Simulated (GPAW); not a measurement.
Crystal: InPd.

```xyz
2
Lattice="0.0000 2.7461 2.7461 2.7461 0.0000 2.7461 2.7461 2.7461 0.0000" Properties=species:S:1:pos:R:3 pbc="T T T"
In    0.0000    0.0000    0.0000
Pd    2.7461    2.7461    2.7461
```

The cell was built by a generator and needn't be a form met in nature.

```yaml
Program: GPAW 26.7.0
Task: relaxation of cell and atoms
Functional: r2SCAN
Dispersion: D4
Potentials_or_basis: GPAW PAW data sets (gpaw-data 1.2.1)
Cutoff: 600 eV
Basis: pw
k_mesh: 8 × 8 × 8
Occupations: fermi-dirac, width 0.05 eV
Spin: no spin polarisation
```

At the start: pressure -3.8 GPa; volume 20.71 Å³/atom.

Where does the relaxation end?

Over 4 steps the energy falls by 10.5 meV/atom and the volume is 19.86 Å³/atom (-4.1 %); space group Fm-3m (No. 225, to 0.05 Å).

Step by step:
```csv
step,energy change (eV),largest force (eV/Å),pressure (GPa),volume (Å³)
1,0.0000,0.0000,-3.83,41.42
2,-0.0092,0.0000,-2.95,40.98
3,-0.0210,0.0000,0.24,39.62
4,-0.0210,0.0000,-0.01,39.72
```

Final structure:
```
In Pd
1.0
     0.00000    2.70797    2.70797
     2.70797    0.00000    2.70797
     2.70797    2.70797    0.00000
In Pd
1 1
Direct
  0.00000 0.00000 0.00000
  0.50000 0.50000 0.50000
```

Caveat: the real-space grid changes only in steps as the cell moves; the PAW data sets were made with another functional, which shifts forces and pressure a little; pairwise dispersion overbinds metals, which lowers pressure and volume.

Run time: the r2SCAN+D4 cell relaxation behind this (2 atoms in its input) took 11 min of wall time on one thread of Arm Neoverse V2. The host was shared with other jobs, which can slow a run.
